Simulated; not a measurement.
# C(111) with Br on 25 % of the top atoms and H on the rest: bands and core levels, part 3 of 4

What would XPS and angle-resolved spectra of C(111) with Br on 25 % of the top atoms and H on the rest look like?

DFT, PBE, plane-wave PAW, scalar-relativistic; PAW set soft_1.

So far, gap on the k-mesh (eV): step 2 (relaxation) 2.74.

### Step 3. Bands by layer (continued)

This run's widths, added to any smearing of the DOS itself: Gaussian 0.3 eV, Lorentzian 0.1 eV. Table of intensity by binding energy, zero at the valence-band maximum; values in % of the maximum within 13 eV:

```
binding energy (eV)  21.2 eV  40.8 eV  400 eV  1486.7 eV  9251.7 eV
                 -1    0.458    0.468   0.276      0.220      0.220
                  0     3.86     4.15    1.17      0.625      0.556
                  1     26.7     25.9    15.7       13.4       13.1
                  2     87.5     67.9    79.2       77.3       77.0
                  3     60.7     67.0    20.1       11.6       10.4
                  4     75.8     84.3    29.4       18.7       18.4
                  5     64.3     77.2    20.9       8.64       6.98
                  6     71.7     84.8    24.1       9.88       8.23
                  7     43.0     50.9    18.3       8.22       7.81
                  8     45.2     56.4    22.1       9.84       9.62
                  9     21.9     30.0    17.7       7.79       5.66
                 10     32.8     45.3    31.2       15.1       14.2
                 11     26.5     39.9    28.0       13.8       14.7
                 12        -     17.7    12.1       5.65       5.00
                 13        -     18.9    20.0       10.7       12.7
                 14        -     19.3    33.7       27.1       64.0
                 15        -     23.3    46.4       39.3       97.3
                 16        -     26.2    34.5       20.5       30.3
                 17        -     20.9    25.5       13.3       13.5
                 18        -     11.7    14.8       7.46       6.65
                 19        -     9.30    13.0       6.43       5.09
                 20        -     6.72    10.8       5.37       3.97
                 21        -    0.317   0.449      0.237      0.232
                 22        -    0.139   0.165     0.0921      0.111
```

Maxima picked by a test of local sharpness, so broad peaks and shoulders can be missing; peaks within 0.45 eV of a curve's cut are left out. Valence peaks, by row, the first 40 of 63 rows:

```
photon energy (eV)  binding energy (eV)  height (% of the maximum within 13 eV)  main shell  its share (%)
              21.2                10.02                                   33.45        C 2p          84.27
              21.2                9.022                                   22.62        C 2p          86.28
              21.2                7.422                                   50.06        C 2p          88.18
              21.2                5.972                                   72.92        C 2p          90.59
              21.2                4.222                                   90.92        C 2p          77.37
              21.2                2.972                                   61.12        C 2p           84.8
              21.2                1.872                                     100       Br 4p          67.51
              40.8                16.87                                   22.73        C 2s          50.49
              40.8                15.72                                   30.26        C 2p          48.11
              40.8                14.57                                   36.23        C 2p          48.75
              40.8                13.47                                   26.36        C 2p          50.21
              40.8                12.72                                    19.8        C 2p          52.81
              40.8                11.57                                   39.91        C 2p          69.12
              40.8                10.82                                   48.38        C 2p          72.38
              40.8                10.02                                   46.04        C 2p          71.61
              40.8                9.022                                   31.03        C 2p          74.76
              40.8                7.422                                   61.47        C 2p          85.33
              40.8                5.972                                   86.27        C 2p          90.51
              40.8                4.222                                     100        C 2p          83.99
              40.8                2.972                                   67.54        C 2p          90.18
              40.8                1.872                                   73.09        C 2p             50
               400                18.32                                   24.92        C 2s          92.17
               400                16.87                                   28.24        C 2s          86.74
               400                15.72                                   40.47        C 2s          77.08
               400                14.67                                   60.24        C 2s          55.39
               400                13.47                                   33.13        C 2s          78.31
               400                12.72                                   20.92        C 2s          84.48
               400                11.52                                   28.61        C 2s          79.54
               400                10.82                                   32.66        C 2s           76.9
               400                10.02                                   31.82        C 2s          77.37
               400                7.822                                   22.81        C 2s          54.18
               400                7.422                                    23.3        C 2s          51.77
               400                5.922                                   24.83        C 2p          47.65
               400                4.222                                   34.95       Br 4p          45.63
               400                1.822                                     100       Br 4p          92.94
              1487                18.32                                    12.4        C 2s          91.99
              1487                17.77                                   9.684        C 2s          87.67
              1487                16.82                                   14.99        C 2s          79.43
              1487                15.67                                   24.57        C 2s          63.06
              1487                14.77                                   48.59       Br 4s          68.45
```

From the valence-band maximum. Planar mean, electrostatic potential against z:

```
z (Å)  planar mean, electrostatic potential (eV)
  0.0                                       4.56
  0.5                                       4.18
  1.0                                       3.80
  1.5                                       3.69
  2.0                                       3.69
  2.5                                       3.69
  3.0                                       3.69
  3.5                                       3.69
  4.0                                       3.68
  4.5                                       3.68
  5.0                                       3.67
  5.5                                       3.62
  6.0                                       3.41
  6.5                                       2.46
  7.0                                     -0.765
  7.5                                      -1.48
  8.0                                      -13.6
  8.5                                      -18.2
  9.0                                      -7.47
  9.5                                      -1.63
 10.0                                      -12.6
 10.5                                      -18.8
 11.0                                      -9.02
 11.5                                      -1.20
 12.0                                      -11.1
 12.5                                      -19.4
 13.0                                      -9.76
 13.5                                     0.0623
 14.0                                     -0.365
 14.5                                      -1.48
 15.0                                      -1.03
 15.5                                       2.83
 16.0                                       4.87
 16.5                                       5.24
 17.0                                       5.31
 17.5                                       5.33
 18.0                                       5.33
 18.5                                       5.33
 19.0                                       5.33
 19.5                                       5.33
 20.0                                       5.33
 20.5                                       5.33
 21.0                                       5.06
 21.5                                       4.68
```

The intensity has structure finer than the step of the table below, so its rows give means over 1 eV, whole bins alone (the curve runs from -22.2 to 1.45 eV). Peaks (eV: height): Br K-beta valence -1.8: 100.0; Br K-beta valence, E along x -1.8: 133; Br K-beta valence, E along y -1.8: 133; Br K-beta valence, E along z -4.1: 59.6; Br L3-N1 -14.6: 100.0.

Shapes are the site's partial DOS without matrix elements, which overweights lines from ligand s bands. Table of intensity by emission energy less the core level's binding energy, zero at the valence-band maximum; means over each step; 7 of 9 lines; values in % of the unpolarised maximum:

```
emission energy less the core level's binding energy (eV)  Br K-beta valence  Br K-beta valence, E along x  Br K-beta valence, E along y  Br K-beta valence, E along z  Br L3-N1    C K  C K, E along x
                                                      -21              0.754                         0.689                         0.689                         0.884      1.56  0.177           0.150
                                                      -20              0.910                         0.773                         0.773                          1.18      2.46   1.87            1.88
                                                      -19               1.11                         0.875                         0.875                          1.59      4.38   4.29            4.43
                                                      -18               1.34                         0.999                         0.999                          2.02      8.20   7.31            7.85
                                                      -17               1.58                          1.15                          1.15                          2.43      17.8   9.52            10.5
                                                      -16               1.79                          1.34                          1.34                          2.71      40.9   13.4            14.4
                                                      -15               1.96                          1.57                          1.57                          2.74      85.9   13.4            14.4
                                                      -14               2.20                          1.85                          1.85                          2.90      74.2   13.1            14.1
                                                      -13               2.64                          2.22                          2.22                          3.50      27.7   12.9            15.3
                                                      -12               3.35                          2.73                          2.73                          4.58      12.8   18.1            22.0
                                                      -11               4.38                          3.46                          3.46                          6.21      11.1   32.8            30.2
                                                      -10               5.64                          4.45                          4.45                          8.01      7.50   27.4            24.7
                                                       -9               7.63                          6.00                          6.00                          10.9      4.78   16.6            19.3
                                                       -8               11.2                          8.49                          8.49                          16.5      6.02   50.2            44.3
                                                       -7               15.9                          12.0                          12.0                          23.7      5.02   50.0            47.7
                                                       -6               22.7                          17.4                          17.4                          33.2      3.36   69.8            68.6
                                                       -5               34.2                          26.9                          26.9                          48.8      3.04   72.0            70.4
                                                       -4               49.4                          45.0                          45.0                          58.0      2.82   78.4            72.9
                                                       -3               71.1                          82.8                          82.8                          47.5      1.16   64.6            66.0
                                                       -2               96.2                           127                           127                          35.2     0.675   44.2            43.5
                                                       -1               74.2                           100                           100                          22.4     0.484   23.2            24.0
                                                        0               37.5                          50.0                          50.0                          12.3     0.370   4.53            6.40
```

Window up to 7.8 eV. Shell moments, by row:

```
element  shell  occupied states an atom  centre of occupied part (eV)  rms width of occupied part (eV)  centre up to the window's top (eV)  rms width up to the window's top (eV)
     Br     4s                    1.912                        -14.05                            2.341                              -13.39                                  4.058
     Br     4p                    5.163                        -2.712                            2.001                              -1.959                                  2.763
      H     1s                   0.8386                        -7.099                              4.1                              -2.713                                  7.014
      C     2s                   0.9506                        -13.11                            4.242                              -9.991                                  8.135
      C     2p                    3.071                        -6.889                            4.238                              -5.251                                  5.915
```

Shapes are the site's partial DOS without matrix elements, which overweights lines from ligand s bands. Emission peaks, by row:

```
                        line  energy (eV)  height (%)
           Br K-beta valence       -1.872         100
Br K-beta valence, E along x       -1.822       133.3
Br K-beta valence, E along y       -1.822       133.3
Br K-beta valence, E along z       -4.122       59.57
                    Br L3-N1       -14.67         100
                         C K       -7.422        62.7
                         C K       -7.072       57.87
                         C K       -6.022       94.53
                         C K       -4.772       90.09
                         C K       -4.222         100
                         C K       -3.472       61.71
                         C K       -2.972       71.75
                         C K       -2.522       61.63
              C K, E along x       -7.422       58.21
              C K, E along x       -7.072       56.66
              C K, E along x       -5.872        89.9
              C K, E along x       -4.772       92.25
              C K, E along x       -4.122       82.84
              C K, E along x       -3.522        74.5
              C K, E along x       -2.822       78.25
              C K, E along x       -2.472       61.58
              C K, E along y       -7.422       58.21
              C K, E along y       -7.072       56.66
              C K, E along y       -5.872        89.9
              C K, E along y       -4.772       92.25
              C K, E along y       -4.122       82.84
              C K, E along y       -3.522        74.5
              C K, E along y       -2.822       78.25
              C K, E along y       -2.472       61.58
              C K, E along z       -10.72       51.72
              C K, E along z       -10.17       55.05
              C K, E along z       -7.772       78.27
              C K, E along z       -6.022       109.8
              C K, E along z       -4.272       146.6
              C K, E along z       -3.072       91.97
              C K, E along z       -2.572       62.26
              C K, E along z       -1.972       52.79
```

Recipe: projected DOS times atomic cross section and asymmetry factor (unpolarised light, 60° from the beam), occupied states only, Fermi edge at 300 K, a Lorentzian width of 0.1 eV growing by 0 eV per eV of binding energy, and a resolution of 0.3 eV. Each atom is damped by exp[−depth/(λ cos θ)], θ = 60° from the normal, λ from the universal curve. Curves are cut 10 eV under the photon energy, above any shell that the free atom's threshold puts out of reach, or at the lower edge of the window: 11.2 eV at 21.2 eV, 22.3 eV at 40.8 eV, 22.3 eV at 400 eV, 22.3 eV at 1486.7 eV and 22.3 eV at 9251.7 eV. Matrix elements of the solid and inelastic losses aren't modelled, nor non-dipole terms, which matter above 3 keV.

How the area divides among the shells (%):

```
shell  21.2 eV  40.8 eV  400 eV  1486.7 eV  9251.7 eV
Br 4s      0.0      0.6     9.9       19.5       49.0
Br 4p     15.1      5.2    21.1       35.7       28.3
 H 1s      5.2      3.9     0.4        0.1        0.0
 C 2s      2.1     15.8    51.6       41.0       22.4
 C 2p     77.7     74.5    17.0        3.7        0.3
```

Cross sections used, in Mb an electron:

```
shell  21.2 eV  40.8 eV  400 eV  1486.7 eV  9251.7 eV
Br 4s        -    0.062   0.011     0.0013     2.9e-5
Br 4p      3.2     0.20  0.0092     8.7e-4     6.5e-6
 H 1s      1.9     0.29  2.4e-4     3.0e-6     6.0e-9
 C 2s     0.58     0.56  0.0095     3.1e-4     1.3e-6
 C 2p      2.7     0.84  0.0010     9.8e-6     6.5e-9
```

Regions along c: top from 12.4 to 18.8 Å, middle from 9.2 to 12.4 Å, bottom from 3.0 to 9.2 Å. The top region's edge passes close to a layer, so the weights are only a guide.

States with weight above 0.08 nearest the zero at K of the zone, within the window kept, -6.6 to 7.2 eV (levels that the program groups as degenerate share a row):

```
E (eV)  weight, total  weight, top  weight, middle  weight, bottom
 -4.93           0.20         0.05            0.14            0.02
 -4.93           0.70         0.04            0.37            0.28
 -4.87           0.30         0.02            0.16            0.12
 -4.83           0.77         0.19            0.52            0.06
 -4.36           0.93         0.41            0.29            0.23
 -2.17           0.13         0.12            0.01            0.00
 -2.02           0.15         0.15            0.00            0.00
 -1.47           0.13         0.13            0.00            0.00
 -1.26           0.15         0.15            0.01            0.00
  3.16           0.16         0.13            0.03            0.00
```

States with weight above 0.08 nearest the zero at Γ of the zone, within the window kept, -6.6 to 7.2 eV (levels that the program groups as degenerate share a row):

```
E (eV)  weight, total  weight, top  weight, middle  weight, bottom
 -4.89           0.45         0.14            0.15            0.17
 -4.60           0.56         0.19            0.17            0.19
 -1.98           1.84         0.25            1.27            0.32
 -1.85           0.33         0.15            0.13            0.05
 -1.43           0.93         0.23            0.42            0.29
 -1.04           1.98         0.54            0.54            0.90
  0.00           2.00         0.30            1.00            0.69
  2.74           0.78         0.15            0.06            0.52
  3.11           0.69         0.22            0.07            0.35
  4.42           0.95         0.17            0.04            0.19
```

States with weight above 0.08 nearest the zero at M of the zone, within the window kept, -6.6 to 7.2 eV (levels that the program groups as degenerate share a row):

```
E (eV)  weight, total  weight, top  weight, middle  weight, bottom
 -4.89           0.18         0.06            0.04            0.08
 -4.60           0.15         0.08            0.03            0.05
 -4.24           0.67         0.18            0.17            0.31
 -4.18           0.33         0.09            0.09            0.16
 -3.14           0.66         0.18            0.30            0.18
 -3.09           0.32         0.07            0.15            0.09
 -2.94           0.66         0.10            0.35            0.22
 -2.91           0.33         0.05            0.18            0.10
 -1.85           0.56         0.50            0.05            0.01
  3.11           0.10         0.08            0.02            0.00
```

The largest force component on a free atom is 0.010 eV/Å, so the atoms are at rest for these settings too.

Measured cost: 2.5 min on 4 threads of Intel Xeon at 2.50GHz (Skylake/Cascade Lake), shared host (SCF, states at listed k-points and DOS, PBE, H7C24Br, 32 atoms, k-mesh 6×6×1, cutoff 420 eV).

(Part 3 of 4 ends here.)

[Logs are printed without paths, hosts, clocks, repeated set-up lines and the standing remarks that a program may print on its own settings, such as how far it seeks lower states.]

[Hosts, paths, dates, database ids (printed as entryN), source tags and the programs' standing remarks are cut or masked in the printed files.]

[Maps of the electrostatic potential energy from the program leave out the sawtooth potential of an applied field or a dipole correction, so their vacuum need not be flat; work functions include it.]
